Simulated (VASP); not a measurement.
# TbTe (Fm-3m) in VASP: a series of runs

Runs on TbTe. Level: LDA+U. Tasks: single point.

Everything below comes from runs of VASP 6.6.1. Logs are shortened: lines on timing, memory, paths and dates and some standing lists are left out, and cuts for length are marked.

## (1) Starting point

It takes space group Fm-3m (No. 225, cubic). The conventional cell has a = 6.110 Å, b = 6.110 Å, c = 6.110 Å, α = 90.00°, β = 90.00°, γ = 90.00°. Around Tb (site symmetry m-3m) lie 6 Te at 3.06 Å. Te (site symmetry m-3m) has 6 Tb at 3.06 Å as nearest neighbours.

The cell comes from a database or a generator and needn't be the stable form of this composition.

## (2) Single point, LDA+U, collinear spin, typed start

Input file INCAR:

```
ALGO = Normal
EDIFF = 1E-6
ENCUT = 520
GGA = CA
ISIF = 2
ISMEAR = 0
ISPIN = 2
LASPH = T
LCHARG = T
LDAU = T
LDAUJ = 0 0
LDAUL = 3 -1
LDAUPRINT = 1
LDAUTYPE = 2
LDAUU = 3 0
LELF = T
LMAXMIX = 6
LORBIT = 11
LREAL = F
LVHAR = T
LWAVE = F
MAGMOM = 6 0
NBANDS = 24
NELM = 150
PREC = Accurate
SIGMA = 0.05
```

Input file KPOINTS:

```
k-points
0
Gamma
  5 5 5
```

Input file POSCAR:

```
TbTe
1.0
    0.0000000000      3.0550003100      3.0550003100
    3.0550003100      0.0000000000      3.0550003100
    3.0550003100      3.0550003100      0.0000000000
Tb Te
1 1
Direct
    0.5000000000      0.5000000000      0.5000000000
    0.0000000000      0.0000000000      0.0000000000
```

Potentials or basis: VASP PAW PBE potentials, release 64 (Tb, Te).

Command:

```sh
cat potpaw_PBE.64/Tb/POTCAR potpaw_PBE.64/Te/POTCAR > POTCAR
mpirun -np 1 vasp_std > vasp.out
```

OUTCAR:

```text
EDIFF = 1E-6
   ENCUT = 520
   GGA = CA
   ISIF = 2
   ISMEAR = 0
   ISPIN = 2
   LASPH = T
   LORBIT = 11
   LREAL = F
   NELM = 150
   PREC = Accurate

 ion  position               nearest neighbor table
   1  0.500  0.500  0.500-   2 3.06   2 3.06   2 3.06   2 3.06   2 3.06   2 3.06
   2  0.000  0.000  0.000-   1 3.06   1 3.06   1 3.06   1 3.06   1 3.06   1 3.06

  LATTYP: Found a face centered cubic cell.
 ALAT       =     6.1100006200

  Lattice vectors:

 A1 = (   0.0000000000,   3.0550003100,   3.0550003100)
 A2 = (   3.0550003100,   0.0000000000,   3.0550003100)
 A3 = (   3.0550003100,   3.0550003100,   0.0000000000)

Analysis of symmetry for initial positions (statically):
=====================================================================
 Subroutine PRICEL returns:
 Original cell was already a primitive cell.

 Routine SETGRP: Setting up the symmetry group for a
 face centered cubic supercell.

 Subroutine GETGRP returns: Found 48 space group operations
 (whereof 48 operations were pure point group operations)
 out of a pool of 48 trial point group operations.

The static configuration has the point symmetry O_h .

Analysis of symmetry for dynamics (positions and initial velocities):
=====================================================================
 Subroutine PRICEL returns:
 Original cell was already a primitive cell.

 Routine SETGRP: Setting up the symmetry group for a
 face centered cubic supercell.

 Subroutine GETGRP returns: Found 48 space group operations
 (whereof 48 operations were pure point group operations)
 out of a pool of 48 trial point group operations.

The dynamic configuration has the point symmetry O_h .

Analysis of structural, dynamic, and magnetic symmetry:
=====================================================================
 Subroutine PRICEL returns:
 Original cell was already a primitive cell.

 Routine SETGRP: Setting up the symmetry group for a
 face centered cubic supercell.

 Subroutine GETGRP returns: Found 48 space group operations
 (whereof 48 operations were pure point group operations)
 out of a pool of 48 trial point group operations.

The overall configuration has the point symmetry O_h .

 Subroutine INISYM returns: Found 48 space group operations
 (whereof 48 operations are pure point group operations),
 and found     1 'primitive' translations

----------------------------------------------------------------------------------------

                                     Primitive cell

  volume of cell :      57.0248

  direct lattice vectors                    reciprocal lattice vectors
     0.000000000  3.055000310  3.055000310    -0.163666105  0.163666105  0.163666105
     3.055000310  0.000000000  3.055000310     0.163666105 -0.163666105  0.163666105
     3.055000310  3.055000310  0.000000000     0.163666105  0.163666105 -0.163666105

  length of vectors
     4.320422871  4.320422871  4.320422871     0.283478008  0.283478008  0.283478008

  position of ions in fractional coordinates (direct lattice)
     0.500000000  0.500000000  0.500000000
     0.000000000  0.000000000  0.000000000

  ion indices of the primitive-cell ions
   primitive index   ion index
                 1           1
                 2           2

----------------------------------------------------------------------------------------

 KPOINTS: k-points

Automatic generation of k-mesh.
 Grid dimensions read from file:
 generate k-points for:    5    5    5

 Generating k-lattice:

  Cartesian coordinates                     Fractional coordinates (reciprocal lattice)
    -0.032733221  0.032733221  0.032733221     0.200000000  0.000000000  0.000000000
     0.032733221 -0.032733221  0.032733221     0.000000000  0.200000000  0.000000000
     0.032733221  0.032733221 -0.032733221     0.000000000  0.000000000  0.200000000

  Length of vectors
     0.056695602  0.056695602  0.056695602
[... 53 lines left out ...]
   EFERMI =   0.00;   METHOD = LEGACY
   ISMEAR =     0;   SIGMA  =   0.05  broadening in eV -4-tet -1-fermi 0-gaus
   EFERMI_NEDOS =   21; number of points for ismear=-14 and -15
   IALGO  =     38    algorithm
   IMIX   =      4    mixing-type and parameters
     AMIX     =   0.40;   BMIX     =  1.00
     AMIX_MAG =   1.60;   BMIX_MAG =  1.00
  volume/ion in A,a.u.               =      28.51       192.41
  Fermi-wavevector in a.u.,A,eV,Ry     =   1.243656  2.350169 21.043860  1.546680
  Thomas-Fermi vector in A             =   2.377957
   LORBIT       =     11    0 simple, 1 ext, 2 COOP (PROOUT), +10 PAW based schemes
 LDA+U is selected, type is set to LDAUTYPE =  2
   angular momentum for each species LDAUL =     3   -1
   U (eV)           for each species LDAUU =   3.0  0.0
   J (eV)           for each species LDAUJ =   0.0  0.0
   GGA     = CA    functional components
   LHFCALC =     F    Hartree Fock is set to
   AEXX    =    0.0000 exact exchange contribution
   IVDW    =     0    specifies the selected vdW correction
   LEPSILON=     F    determine dielectric tensor
   LRPA    =     F    only Hartree local field effects (RPA)
 spin polarized calculation
 Gauss-broadening in eV      SIGMA  =   0.05
  energy-cutoff  :      520.00
  volume of cell :       57.02
 maximum number of plane-waves:      1549
   NGX = 17   NGY = 17   NGZ = 17

atom =   1  type =  1  l = 3

 onsite density matrix

spin component  1

  0.9878 -0.0000 -0.0005 -0.0000 -0.0000  0.0000 -0.0000
 -0.0000  0.9889 -0.0000  0.0000 -0.0000  0.0000 -0.0000
 -0.0005 -0.0000  0.9881 -0.0000  0.0000  0.0000 -0.0000
 -0.0000  0.0000 -0.0000  0.9874 -0.0000  0.0000 -0.0000
 -0.0000 -0.0000  0.0000 -0.0000  0.9881  0.0000  0.0005
  0.0000  0.0000  0.0000  0.0000  0.0000  0.9885  0.0000
 -0.0000 -0.0000 -0.0000 -0.0000  0.0005  0.0000  0.9878

spin component  2

  0.2652  0.0000  0.2027  0.0000  0.0000 -0.0000  0.0000
  0.0000  0.0067  0.0000  0.0000  0.0000 -0.0000  0.0000
  0.2027  0.0000  0.1606  0.0000 -0.0000 -0.0000  0.0000
  0.0000  0.0000  0.0000  0.4222 -0.0000 -0.0000  0.0000
  0.0000  0.0000 -0.0000 -0.0000  0.1606 -0.0000 -0.2027
 -0.0000 -0.0000 -0.0000 -0.0000 -0.0000  0.0036 -0.0000
  0.0000  0.0000  0.0000  0.0000 -0.2027 -0.0000  0.2652

 occupancies and eigenvectors

  o =  0.0036  v =  0.0000  0.0000  0.0000  0.0000  0.0000  0.0000  0.0000  0.0000  0.0000 -0.0000  0.0000 -0.0001  1.0000 -0.0000      0.0000  0.0000  0.0000  0.0000  0.0000  0.0000  0.0000  0.0000  0.0000  0.0000  0.0000  0.0000  0.0000  0.0000
  o =  0.0036  v =  0.0000  0.0000  0.0000  0.0000  0.0000  0.0000  0.0000 -0.6123  0.0000  0.7905 -0.0000  0.0073  0.0000  0.0056      0.0000  0.0000  0.0000  0.0000  0.0000  0.0000  0.0000  0.0000  0.0000  0.0000  0.0000  0.0000  0.0000  0.0000
  o =  0.0036  v =  0.0000  0.0000  0.0000  0.0000  0.0000  0.0000  0.0000  0.0056  0.0000 -0.0073  0.0000  0.7905  0.0001  0.6123      0.0000  0.0000  0.0000  0.0000  0.0000  0.0000  0.0000  0.0000  0.0000  0.0000  0.0000  0.0000  0.0000  0.0000
  o =  0.0067  v =  0.0000  0.0000  0.0000  0.0000  0.0000  0.0000  0.0000  0.0000  1.0000 -0.0000 -0.0000 -0.0000 -0.0000 -0.0000      0.0000  0.0000  0.0000  0.0000  0.0000  0.0000  0.0000  0.0000  0.0000  0.0000  0.0000  0.0000  0.0000  0.0000
  o =  0.4222  v =  0.0000  0.0000  0.0000  0.0000  0.0000  0.0000  0.0000  0.7906 -0.0000  0.6124  0.0000 -0.0000 -0.0000  0.0000      0.0000  0.0000  0.0000  0.0000  0.0000  0.0000  0.0000  0.0000  0.0000  0.0000  0.0000  0.0000  0.0000  0.0000
  o =  0.4222  v =  0.0000  0.0000  0.0000  0.0000  0.0000  0.0000  0.0000  0.0000 -0.0000 -0.0000  0.0254  0.6122 -0.0000 -0.7903      0.0000  0.0000  0.0000  0.0000  0.0000  0.0000  0.0000  0.0000  0.0000  0.0000  0.0000  0.0000  0.0000  0.0000
  o =  0.4222  v =  0.0000  0.0000  0.0000  0.0000  0.0000  0.0000  0.0000 -0.0000  0.0000  0.0000  0.9997 -0.0156 -0.0000  0.0201      0.0000  0.0000  0.0000  0.0000  0.0000  0.0000  0.0000  0.0000  0.0000  0.0000  0.0000  0.0000  0.0000  0.0000
  o =  0.9874  v =  0.0003  0.0000  0.0002  0.9991  0.0261  0.0000 -0.0337  0.0000  0.0000  0.0000  0.0000  0.0000  0.0000  0.0000      0.0000  0.0000  0.0000  0.0000  0.0000  0.0000  0.0000  0.0000  0.0000  0.0000  0.0000  0.0000  0.0000  0.0000
  o =  0.9874  v = -0.0098 -0.0000 -0.0076 -0.0426  0.6118  0.0000 -0.7898  0.0000  0.0000  0.0000  0.0000  0.0000  0.0000  0.0000      0.0000  0.0000  0.0000  0.0000  0.0000  0.0000  0.0000  0.0000  0.0000  0.0000  0.0000  0.0000  0.0000  0.0000
  o =  0.9874  v =  0.7905  0.0000  0.6123 -0.0009  0.0076  0.0000 -0.0098  0.0000  0.0000  0.0000  0.0000  0.0000  0.0000  0.0000      0.0000  0.0000  0.0000  0.0000  0.0000  0.0000  0.0000  0.0000  0.0000  0.0000  0.0000  0.0000  0.0000  0.0000
  o =  0.9885  v = -0.0017  0.0000  0.0022 -0.0000 -0.7884  0.0737 -0.6107  0.0000  0.0000  0.0000  0.0000  0.0000  0.0000  0.0000      0.0000  0.0000  0.0000  0.0000  0.0000  0.0000  0.0000  0.0000  0.0000  0.0000  0.0000  0.0000  0.0000  0.0000
  o =  0.9885  v =  0.0000 -0.0000  0.0000 -0.0000  0.0583  0.9973  0.0451  0.0000  0.0000  0.0000  0.0000  0.0000  0.0000  0.0000      0.0000  0.0000  0.0000  0.0000  0.0000  0.0000  0.0000  0.0000  0.0000  0.0000  0.0000  0.0000  0.0000  0.0000
  o =  0.9885  v =  0.6124 -0.0000 -0.7906  0.0000 -0.0022  0.0002 -0.0017  0.0000  0.0000  0.0000  0.0000  0.0000  0.0000  0.0000      0.0000  0.0000  0.0000  0.0000  0.0000  0.0000  0.0000  0.0000  0.0000  0.0000  0.0000  0.0000  0.0000  0.0000
  o =  0.9889  v = -0.0000 -1.0000  0.0000  0.0000 -0.0000 -0.0000 -0.0000  0.0000  0.0000  0.0000  0.0000  0.0000  0.0000  0.0000      0.0000  0.0000  0.0000  0.0000  0.0000  0.0000  0.0000  0.0000  0.0000  0.0000  0.0000  0.0000  0.0000  0.0000

 number of electron      24.9999996 magnetization       5.7680236

 Free energy of the ion-electron system (eV)
  ---------------------------------------------------
  ext. energy  EPLUGINS =         0.00000000
  ---------------------------------------------------
  free energy    TOTEN  =       -15.14199737 eV

  energy without entropy =      -15.12404945  energy(sigma->0) =      -15.13302341

 E-fermi :   6.0672     XC(G=0): -10.4362

 val. band max:        6.0575315750   @ k =  -0.4000   0.2000   0.0000
 cond. band min:       6.0737472470   @ k =   0.4000   0.2000   0.0000
 fundamental gap:      0.0162156720
 Fermi energy:         6.0672398491

 spin component 1

 k-point     1 :       0.0000    0.0000    0.0000
  band No.  band energies     occupation
      1     -40.1502      1.00000
      2     -16.9805      1.00000
      3     -16.9805      1.00000
      4     -16.9805      1.00000
      5      -6.7909      1.00000
      6       0.1292      1.00000
[... 259 lines left out ...]
     23      13.6635      0.00000
     24      15.0838      0.00000
 Fermi energy:         6.0672398491

 spin component 2

 k-point     1 :       0.0000    0.0000    0.0000
  band No.  band energies     occupation
      1     -37.8304      1.00000
      2     -15.2938      1.00000
      3     -15.2938      1.00000
      4     -15.2938      1.00000
      5      -6.7516      1.00000
      6       4.0259      1.00000
[... 259 lines left out ...]
     23      14.0811      0.00000
     24      15.4356      0.00000

------------------------ aborting loop because EDIFF is reached ----------------------------------------

  FORCE on cell =-STRESS in cart. coord.  units (eV):
  Direction    XX          YY          ZZ          XY          YZ          ZX
  --------------------------------------------------------------------------------------
  -------------------------------------------------------------------------------------
  Total       -0.3785355     -0.3785355     -0.3785355     -0.0000000     -0.0000000     -0.0000000
  in kB      -10.6353894    -10.6353894    -10.6353894     -0.0000000     -0.0000000     -0.0000000
  external PRESSURE =     -10.6353894 kB  Pullay stress =       0.0000000 kB

 VOLUME and BASIS-vectors are now :
 -----------------------------------------------------------------------------
  energy-cutoff  :      520.00
  volume of cell :       57.02
      direct lattice vectors                 reciprocal lattice vectors
     0.000000000  3.055000310  3.055000310    -0.163666105  0.163666105  0.163666105
     3.055000310  0.000000000  3.055000310     0.163666105 -0.163666105  0.163666105
     3.055000310  3.055000310  0.000000000     0.163666105  0.163666105 -0.163666105

 POSITION                                       TOTAL-FORCE (eV/Angst)
 -----------------------------------------------------------------------------------
      3.05500      3.05500      3.05500        -0.000000      0.000000      0.000000
      0.00000      0.00000      0.00000         0.000000     -0.000000     -0.000000
 -----------------------------------------------------------------------------------
    total drift:                               -0.000000     -0.000000      0.000000

  FREE ENERGIE OF THE ION-ELECTRON SYSTEM (eV)
  ---------------------------------------------------
  free  energy   TOTEN  =       -15.1419973722 eV

  energy  without entropy=      -15.1240494452  energy(sigma->0) =      -15.13302341

 total charge

# of ion       s       p       d       f       tot
--------------------------------------------------
    1        2.022   5.611   0.510   8.194  16.337
    2        1.345   2.149   0.041   0.000   3.535
--------------------------------------------------
tot          3.367   7.760   0.551   8.194  19.872

 magnetization (x)

# of ion       s       p       d       f       tot
--------------------------------------------------
    1       -0.002  -0.047   0.058   5.629   5.638
    2       -0.002  -0.015   0.000   0.000  -0.017
--------------------------------------------------
tot         -0.004  -0.062   0.058   5.629   5.621
```

Run time: 57 s. Hardware: 1 thread of AMD EPYC 7R43 (Zen 3), shared host; peak memory 0.14 GiB.

Results:

* Free energy: -15.1420 eV
* Pressure: -1.1 GPa
* Band gap on the k mesh: none (metal or under the smearing width)
* Net moment: 5.77 μB per cell
* Site moments: Tb +5.64; Te -0.02 μB
* Valence electrons inside the program's atomic spheres: Tb 16.34; Te 3.54

Eigenvalues of the final occupation matrices:
```tsv
site	spin	trace	eigenvalues
site 1 f	1	6.92	0.99 0.99 0.99 0.99 0.99 0.99 0.99
site 1 f	2	1.28	0.00 0.00 0.00 0.01 0.42 0.42 0.42
```

Caveat: the magnetic or orbital state may not be the lowest; the PAW data sets were made with another functional, which shifts forces and pressure a little; spin-orbit coupling is left out, which moves the levels of the heavy elements.

## (3) Single point, LDA+U, collinear spin, twin_end start

Input file INCAR:

```
SYSTEM = TbTe
  ALGO = Normal
  EDIFF = 1E-6
  ENCUT = 520
  GGA = CA
  ISIF = 2
  ISMEAR = 0
  ISPIN = 2
  LASPH = .True.
  LCHARG = .True.
  LDAU = .True.
  LDAUJ = 0 0
  LDAUL = 3 -1
  LDAUPRINT = 1
  LDAUTYPE = 2
  LDAUU = 3 0
  LELF = .True.
  LMAXMIX = 6
  LORBIT = 11
  LREAL = .False.
  LVHAR = .True.
  LWAVE = .False.
  MAGMOM = 6.35 -0.03
  NBANDS = 24
  NELM = 150
  PREC = Accurate
  SIGMA = 0.05
```

Input file KPOINTS:

```
k-points
0
Gamma
  5 5 5
  0 0 0
```

POSCAR is that of step 2.

Potentials or basis: VASP PAW PBE potentials, release 64 (Tb, Te).

Command:

```sh
cat potpaw_PBE.64/Tb/POTCAR potpaw_PBE.64/Te/POTCAR > POTCAR
mpirun -np 1 vasp_std > vasp.out
```

OUTCAR:

```text
SYSTEM = TbTe
   EDIFF = 1E-6
   ENCUT = 520
   GGA = CA
   ISIF = 2
   ISMEAR = 0
   ISPIN = 2
   LASPH = .True.
   LORBIT = 11
   LREAL = .False.
   NELM = 150
   PREC = Accurate

 ion  position               nearest neighbor table
   1  0.500  0.500  0.500-   2 3.06   2 3.06   2 3.06   2 3.06   2 3.06   2 3.06
   2  0.000  0.000  0.000-   1 3.06   1 3.06   1 3.06   1 3.06   1 3.06   1 3.06

  LATTYP: Found a face centered cubic cell.
 ALAT       =     6.1100006200

  Lattice vectors:

[... 783 lines left out ...]
  external PRESSURE =     -11.8250052 kB  Pullay stress =       0.0000000 kB

 VOLUME and BASIS-vectors are now :
 -----------------------------------------------------------------------------
  energy-cutoff  :      520.00
  volume of cell :       57.02
      direct lattice vectors                 reciprocal lattice vectors
     0.000000000  3.055000310  3.055000310    -0.163666105  0.163666105  0.163666105
     3.055000310  0.000000000  3.055000310     0.163666105 -0.163666105  0.163666105
     3.055000310  3.055000310  0.000000000     0.163666105  0.163666105 -0.163666105

 POSITION                                       TOTAL-FORCE (eV/Angst)
 -----------------------------------------------------------------------------------
      3.05500      3.05500      3.05500        -0.000000      0.000000     -0.000000
      0.00000      0.00000      0.00000         0.000000     -0.000000      0.000000
 -----------------------------------------------------------------------------------
    total drift:                               -0.000000     -0.000000      0.000000

  FREE ENERGIE OF THE ION-ELECTRON SYSTEM (eV)
  ---------------------------------------------------
  free  energy   TOTEN  =       -15.1419978944 eV

  energy  without entropy=      -15.1240682661  energy(sigma->0) =      -15.13303308

 total charge

# of ion       s       p       d       f       tot
--------------------------------------------------
    1        2.022   5.611   0.511   8.193  16.336
    2        1.345   2.149   0.041   0.000   3.535
--------------------------------------------------
tot          3.367   7.760   0.551   8.193  19.871

 magnetization (x)

# of ion       s       p       d       f       tot
--------------------------------------------------
    1       -0.002  -0.047   0.057   5.630   5.638
    2       -0.002  -0.015   0.000   0.000  -0.017
--------------------------------------------------
tot         -0.004  -0.062   0.058   5.630   5.621
```

It took 60 s on 1 thread of AMD EPYC 7R43 (Zen 3), shared host; peak memory 0.14 GiB.

Results:

```
Free energy                                           : -15.1420 eV
Pressure                                              : -1.2 GPa
Band gap on the k mesh                                : none (metal or under the smearing width)
Net moment                                            : 5.77 μB per cell
Site moments                                          : Tb +5.64; Te -0.02 μB
Valence electrons inside the program's atomic spheres : Tb 16.34; Te 3.54
```

Levels at points of the mesh, in eV from the Fermi level:
Spin up:
| k point | band 13 | band 14 | band 15 | band 16 | band 17 | band 18 |
| --- | --- | --- | --- | --- | --- | --- |
| (0.00, 0.00, 0.00) | -1.55 | -1.55 | -1.55 | 0.12 | 0.12 | 0.12 |
Spin down:
| k point | band 6 | band 7 | band 8 | band 9 | band 10 | band 11 | band 12 | band 13 |
| --- | --- | --- | --- | --- | --- | --- | --- | --- |
| (0.00, 0.00, 0.00) | -2.04 | -2.04 | -2.04 | 0.51 | 0.51 | 0.51 | 0.52 | 0.52 |

Eigenvalues of the final occupation matrices:
| site | spin | trace | eigenvalues |
| --- | --- | --- | --- |
| site 1 f | 1 | 6.92 | 0.99 0.99 0.99 0.99 0.99 0.99 0.99 |
| site 1 f | 2 | 1.28 | 0.00 0.00 0.00 0.01 0.42 0.42 0.42 |

Caveat: the magnetic or orbital state may not be the lowest; the PAW data sets were made with another functional, which shifts forces and pressure a little; spin-orbit coupling is left out, which moves the levels of the heavy elements.
